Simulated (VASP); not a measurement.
WS2, 3 atoms in the cell. The cell holds a slab with vacuum, 3 atoms: a = 3.151 Å, b = 3.151 Å, c = 21.340 Å, α = 90.00°, β = 90.00°, γ = 120.00°. The cell was built by a generator and needn't be a form met in nature.

* Program: VASP 6.6.1
* Task: single point
* Functional: PBEsol
* Dispersion: D3(BJ)
* Potentials or basis: VASP PAW PBE potentials, release 64 (S, W_sv)
* Cutoff: 520 eV
* k mesh: 12 × 12 × 1
* Occupations: gaussian, width 0.04 eV
* Spin: no spin polarisation
* Dipole correction: yes
* Further INCAR settings: ALGO = Normal; EDIFF = 1e-06; NBANDS = 20

Potentials or basis: VASP PAW PBE potentials, release 64 (S, W_sv).

Command:

```bash
$ cat potpaw_PBE.64/S/POTCAR potpaw_PBE.64/W_sv/POTCAR > POTCAR
$ mpirun -np 1 vasp_std > vasp.out
```

Hardware: 1 thread of Intel(R) Xeon(R) Platinum 8488C (Sapphire Rapids) (shared host).

Task: How long does it take, and how much memory?

Result: It took 97 s on 1 thread of Intel(R) Xeon(R) Platinum 8488C (Sapphire Rapids), on a shared host, peak memory 0.32 GiB. Counts: scf iterations 21, k points 19.
